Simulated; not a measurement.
Input and output of a single-point calculation on YN in the zincblende structure (r2SCAN). The cell was relaxed with r2SCAN and then strained (uniaxial +0.3 % along z, other directions held), with the atoms relaxed again with r2SCAN; k points keep the names of the unstrained zone.

Input file:
```yaml
crystal:
  lattice:
    - [0.0, 2.6337218759, 2.6416230415]
    - [2.6337218759, 0.0, 2.6416230415]
    - [2.6337218759, 2.6337218759, 0.0]
  atoms:
    - { symbol: "Y", position: [0.0, 0.0, 0.0] }
    - { symbol: "N", position: [0.25, 0.25, 0.25] }
kpoints:
  mp_grid: { grid: [8, 8, 8] }
  band_path:
    path:
      - [0.0, 0.0, 0.0]
      - [-0.5, -0.5, 0.0]
      - [-0.375, -0.375, 0.25]
      - [-0.375, 0.0, 0.375]
      - [0.0, 0.0, 0.5]
      - [-0.5, -0.25, 0.25]
      - [0.260417, -0.5, -0.239583]
    npoints: 1
hamiltonian:
  xc: r2scan
scf:
  occupations: { method: fixed }
  n_extra_bands: 4
output:
  forces: true
  stress: true
  eigenvalues: true
  write_density: true
  write_potential: true
  elf: true
  volumetric_format: npy
```

Command: `dft run input.yaml --threads 4 --pin off --max-ram 3686MiB --backend cpu --events-out ev --progress --plain --runs-dir out`. It took 2.5 s on 4 threads of Arm Neoverse V2, on a shared host; peak host memory 0.44 GiB.

What the program printed (shortened):
```
scf.n_extra_bands = 4 over 8 filled bands (N_el = 16.0): the run solves 12 bands
Pseudopotential: Y, paw, valence charge 11, recommended cutoff 500 eV (meta_gga)
Pseudopotential: N, paw, valence charge 5, recommended cutoff 500 eV (meta_gga)
Functional definition: r2SCAN
Crystal: 2 atoms, lattice volume = 36.647 Å³
Basis set: ecut = 500 eV, 941 PW (Γ)
Symmetry: 8 space group operations
Space group: I-4m2 (ITA 119)
k-points: 59 of 512 (time reversal used)
SCF 1 converged in 7 iterations: F = -4247.891253 eV  dr2 = 1.10e-8
SCF converged after 7 iterations
Free energy (F): -4247.891253 eV
Fermi energy:    8.211966 eV
--- Stress (GPa, compression-positive) ---
       -0.324080       0.000000       0.000000
        0.000000      -0.324080       0.000000
        0.000000       0.000000      -0.423211
  P = ⅓ Tr σ = -0.3571 GPa (-3.571 kbar)
--- Band table (eV; the first three rows and the last of 59) ---
  k-point 0: bands = […, -12.6100, -12.6092, -4.4101, 6.6244, 6.6297, 6.6297, 10.7092, 14.1295, 14.1618, 17.3104]
  k-point 1: bands = […, -12.6218, -12.6216, -4.2729, 6.4262, 6.7179, 6.7222, 11.3838, 13.8986, 13.9259, 16.9803]
  k-point 2: bands = […, -12.6505, -12.6501, -3.9757, 6.2811, 6.9190, 6.9258, 12.6008, 13.7188, 13.7355, 16.4353]
  k-point 58: bands = […, -12.8142, -12.8142, -3.3750, 5.6156, 8.1836, 8.1836, 10.8680, 13.8897, 15.7596, 16.1643]
```

The rows of the band table are 0: (0, 0, 0) = Γ, 1: (0, 0, 1/8), 2: (0, 0, 1/4), 58: (-1/2, -1/2, 0) = X.

Levels at the listed points, from bands.tsv (eV from the Fermi energy, bands near the gap, counted from 0):
```tsv
# k_distance	band_3	band_4	band_5	band_6	band_7	band_8	band_9	band_10	band_11
# fermi_ev = 8.211966
# [0, 0, 0] at k_distance = 0.000000
# [-0.5, -0.5, 0] at k_distance = 1.189266
# [-0.375, -0.375, 0.25] at k_distance = 1.610997
# [-0.375, 0, 0.375] at k_distance = 2.341091
# [0, 0, 0.5] at k_distance = 3.071186
# [-0.5, -0.25, 0.25] at k_distance = 3.913387
# [0.260417, -0.5, -0.239583] at k_distance = 6.149845
# levels_relative_to = fermi_ev
0.000	-20.821	-12.622	-1.588	-1.582	-1.582	2.497	5.918	5.950	9.098
1.189	-21.026	-11.587	-2.596	-0.028	-0.028	2.656	5.678	7.548	7.952
1.611	-20.986	-11.591	-2.022	-0.416	-0.342	2.673	5.594	6.273	8.847
2.341	-20.987	-11.594	-2.022	-0.417	-0.348	2.675	5.604	6.269	8.849
3.071	-20.902	-11.849	-1.518	-1.075	-1.063	4.744	6.260	6.262	7.288
3.913	-21.034	-11.564	-1.654	-1.038	0.000	2.575	4.939	7.110	8.116
6.150	-21.034	-11.564	-1.665	-1.027	0.000	2.575	4.941	7.111	8.115
```
In order the rows are Γ, X, U, K, L, W, (0.260, -1/2, -0.240).

Planar averages along the third cell vector, from rho_z.tsv and v_z.tsv (valence density with its augmentation; electrostatic potential energy of an electron, of which only differences have a meaning):
```csv
z (Å),ρ (e/Å³),v_es (eV)
0.00,0.735,-2.23
0.12,0.761,-2.41
0.37,0.791,-2.64
0.50,0.786,-2.49
0.62,0.759,-2.01
0.74,0.713,-1.13
0.99,0.592,1.74
1.12,0.527,3.50
1.24,0.459,5.28
1.37,0.387,6.99
1.61,0.253,9.86
1.74,0.202,10.76
1.86,0.163,11.16
1.99,0.133,11.15
2.23,0.100,10.41
2.36,0.097,9.76
2.48,0.104,8.90
2.61,0.126,7.78
2.86,0.227,4.79
2.98,0.308,3.17
3.10,0.403,1.66
3.23,0.499,0.34
3.48,0.653,-1.48
3.60,0.701,-1.98
```

The r2SCAN gap is indirect, 2.50 eV (W to Γ), below the direct gap of 2.57 eV at k = (0.260, -1/2, -0.240). The mean pressure is -0.36 GPa (compression positive), so r2SCAN would shrink the cell's volume.

(Calculated; spin-unpolarised; the phase may be known or hypothetical.)
